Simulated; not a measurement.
An input:

```yaml
crystal:
  lattice:
    - [-1.3172556348, 1.3172556348, 1.3172556348]
    - [1.3172556348, -1.3172556348, 1.3172556348]
    - [1.3172556348, 1.3172556348, -1.3172556348]
  atoms:
    - { symbol: Fe, position: [0.0, 0.0, 0.0], spin: 1.988 }
hamiltonian:
  xc: lda
  pseudopotentials:
    kind: paw
    paw:
      Fe: "pseudopotentials/Fe.paw"
basis:
  ecutwfc: 420
  fft_grid_basis: typed
kpoints:
  mp_grid: { grid: [26, 26, 26], shift: [0, 0, 0] }
magnetization:
  spin_polarized: true
scf:
  occupations: { method: fermi_dirac, width: 0.05 }
output:
  stress: true
```

and its output:

```
Warning: the record states the generating functional pbe (its physics header spells it `PBE`), which answers neither for hamiltonian.xc's functional nor for the lda family's — results may be inconsistent (PPs are generated against a specific XC)
Engine: dft, x86_64-unknown-linux-gnu
Pseudopotentials: kind: paw
Pseudopotential: Fe, paw, valence charge 16, recommended cutoff 420 eV (normal) 
Functional definition: SPW92
  exchange = slater_x
  correlation = pw_c
Crystal: 1 atoms, lattice volume = 9.143 Å³
Basis set: ecut = 420 eV, 177 PW (Γ)
Bands: 13, of which v1, the nominal top of the filled ones, is band 8 counted from 1 (7 counted from 0)
Symmetry: 48 space group operations
Space group: Im-3m (ITA 229), of the structure as read, at distance tolerance 2.1e-5 Å
Magnetic group: BNS 229.140 (UNI 1642), of the structure as read, at distance tolerance 2.1e-5 Å
k-points: 511 of 17576
Non-local potential: Fe, projectors of the file, l = 0: 3, l = 1: 2, l = 2: 3, l = 3: 1
PAW form: soft (Blöchl's): semilocal exchange-correlation on the pseudo side does not see the compensation charge
PAW frozen core: Fe, regenerated for the run's functional, and the local potential with it (the file was generated under x = pbe(κ = 0.804, μ = 0.2195149727645171), c = pbe(β = 0.06672455060314922))
PAW one-centre angular grid: Fe, 590 points (default); XC on 64 Gauss nodes
Initial density: superposition of atomic densities (chi_scale 0.1, normalization cell)
Starting moments: Σ|m| = 1.988 μB on 1 of 1 site
Initial wavefunctions: pseudopotential atomic-orbital guess
Functional: x = slater, c = lda
SCF iter   1: F=—  HF=-4419.785583 eV  |F-HF|=—  |Δ(HF+E_count)|=         —  Δρ=1.45e-1 (↑1.45e-1 ↓9.48e-2)  dr2=2.89e0  dr2_m=1.83e-1  M=1.499 μB ∫|m|=1.504 μB  β_m=0.30  ethr=3.10e-3  ⟨swp⟩=5.0  Hψ=65459  notcnv=0
Mixer restart at iter 1: flushing history
SCF iter   2: F=—  HF=-4418.642125 eV  |F-HF|=—  |Δ(HF+E_count)|=    1.14e0  Δρ=4.94e-2 (↑4.94e-2 ↓3.15e-2)  dr2=2.73e-2  dr2_m=1.27e-1  M=1.844 μB ∫|m|=1.858 μB  β_m=0.29  ethr=3.10e-3  ⟨swp⟩=3.8  Hψ=36836  notcnv=0  defer=360
SCF iter   3: F=—  HF=-4419.034397 eV  |F-HF|=—  |Δ(HF+E_count)|=   3.92e-1  Δρ=2.93e-2 (↑2.93e-2 ↓2.46e-2)  dr2=4.60e-3  dr2_m=5.82e-2  M=1.818 μB ∫|m|=1.834 μB  β_m=0.63  ethr=1.71e-4  ⟨swp⟩=3.1  Hψ=29204  notcnv=0  defer=366
SCF iter   4: F=—  HF=-4419.745945 eV  |F-HF|=—  |Δ(HF+E_count)|=   7.12e-1  Δρ=1.35e-2 (↑1.35e-2 ↓8.31e-3)  dr2=2.94e-2  dr2_m=8.02e-4  M=1.787 μB ∫|m|=1.814 μB  β_m=0.80  ethr=2.87e-5  ⟨swp⟩=3.1  Hψ=31433  notcnv=0  defer=366
SCF iter   5: F=—  HF=-4419.783301 eV  |F-HF|=—  |Δ(HF+E_count)|=   3.74e-2  Δρ=5.03e-3 (↑5.03e-3 ↓3.13e-3)  dr2=4.20e-3  dr2_m=1.10e-4  M=1.758 μB ∫|m|=1.786 μB  β_m=0.90  ethr=2.87e-5  ⟨swp⟩=2.6  Hψ=26871  notcnv=0  defer=359
SCF iter   6: F=—  HF=-4419.790324 eV  |F-HF|=—  |Δ(HF+E_count)|=   7.02e-3  Δρ=3.53e-4 (↑3.53e-4 ↓1.40e-4)  dr2=1.33e-5  dr2_m=1.15e-6  M=1.739 μB ∫|m|=1.768 μB  β_m=0.95  ethr=2.62e-5  ⟨swp⟩=2.2  Hψ=23832  notcnv=0  defer=354
SCF iter   7: F=—  HF=-4419.790328 eV  |F-HF|=—  |Δ(HF+E_count)|=   4.00e-6  Δρ=1.01e-4 (↑1.01e-4 ↓2.24e-5)  dr2=5.23e-7  dr2_m=1.73e-7  M=1.740 μB ∫|m|=1.768 μB  β_m=0.97  ethr=8.30e-8  ⟨swp⟩=2.2  Hψ=21412  notcnv=0  defer=351
SCF iter   8: F=—  HF=-4419.790328 eV  |F-HF|=—  |Δ(HF+E_count)|=   1.58e-7  Δρ=1.51e-5 (↑1.51e-5 ↓6.44e-6)  dr2=5.87e-9  dr2_m=9.21e-9  M=1.740 μB ∫|m|=1.768 μB  β_m=0.95  ethr=3.27e-9  ⟨swp⟩=2.5  Hψ=19272  notcnv=0  defer=351
SCF iter   9: F=-4419.790328 eV  HF=-4419.790328 eV  |F-HF|=2.94e-10  |Δ(HF+E_count)|=   3.51e-9  Δρ=2.88e-6 (↑7.46e-7 ↓2.88e-6)  dr2=4.76e-10  dr2_m=2.10e-10  M=1.740 μB ∫|m|=1.769 μB  ethr=3.67e-11  ⟨swp⟩=2.0  Hψ=41078  notcnv=0
SCF 1 converged in 9 iterations: F = -4419.790328 eV  dr2 = 4.76e-10
SCF converged after 9 iterations
Magnetization: 1.7398 μB (8.8699 up, 7.1301 down)
Absolute magnetization: 1.7686 μB (∫|ρ↑−ρ↓|, with the PAW one-centre terms)
Spin contamination: 0.0116 ħ² per cell (⟨S²⟩ above its minimum at these occupations)
Per-site moments (μB) at R_I (Å): [(1.7250259199647762, 0.9411408954873726)]
Free energy (F): -4419.790328 eV
Harris-Foulkes:  -4419.790328 eV  (|F-HF|=2.94e-10)
Internal energy: -4419.780812 eV  (E = F + TS)
E sigma→0 (E₀):  -4419.785570 eV
Entropy (-TS):   -0.009516 eV (-9.516 meV/atom)
Fermi energy:    23.768749 eV
--- Per-component energies (eV) ---
  E_band       = -133.967132
  E_kinetic    = 359.335645
  E_local      = -1796.955796  (includes V_loc(G=0)·N_el)
  E_nonlocal   = 220.474286
  E_hartree    = 768.157238
  E_xc         = -120.028948
  E_vxc        = -155.398175  (∫ρ·V_xc dr)
  E_paw        = -1305.087988  (= ΣΔE_a)
  E_vpaw       = -297.737098  (= ΣTr[D̂ρ^β])
  E_aug_tail   = 0.000746  (compensation charges beyond the density's cutoff)
  E_ewald      = -2546.077532
  E_core_change = 0.401536  (= ΣΔE_core)
  E_smearing   = -0.009516  (= −TS)
  E_closure    = 0.000000  (closes the sum)
  Σ components = -4419.790328   (vs F -4419.790328, Δ=0.00e0)
--- Stress (GPa, compression-positive) ---
       43.681241      -0.000000       0.000000
        0.000000      43.681241      -0.000000
       -0.000000       0.000000      43.681241
  P = ⅓ Tr σ = 43.6812 GPa (436.812 kbar)
```

Timing: the run behind this needed 16 s on 2 threads (processor not recorded). The program was a development build.
